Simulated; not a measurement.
# SrBr3: rattling a relaxed structure

Level of theory: DFT PBE, scalar-relativistic, plane waves, PAW. Plane waves to 420 eV, a k mesh through Γ of 6×6×6 on the computed 8-atom cell and Gaussian smearing (0.10 eV); no spin polarisation.

The cell below (8 atoms, Pm-3n (No. 223)) is relaxed within its symmetry. It is a trial structure, and others of SrBr3 can lie lower.

```xyz
8
Lattice="6.1217 0.0000 0.0000 0.0000 6.1217 0.0000 0.0000 0.0000 6.1217" Properties=species:S:1:pos:R:3 pbc="T T T"
Sr    0.0000    0.0000    0.0000
Sr    3.0608    3.0608    3.0608
Br    0.0000    3.0608    1.5304
Br    0.0000    3.0608    4.5912
Br    1.5304    0.0000    3.0608
Br    4.5912    0.0000    3.0608
Br    3.0608    4.5912    0.0000
Br    3.0608    1.5304    0.0000
```

For the test it was strained at random by about 1.5 %, the atoms were moved at random (σ = 0.15 Å), and all was relaxed without symmetry on a coarse k mesh with 0.1 eV smearing.

The k mesh leaves about 4 meV/atom of noise in metals.

Problem. What happens?

Solution. It returns to Pm-3n (No. 223), within 1 meV/atom of the start's energy. No instability shows in this cell, though one random start can't exclude a very soft mode.

Cost: 3 runs of about 3.6 core-minutes in all, on Arm Neoverse V2 (shared hosts).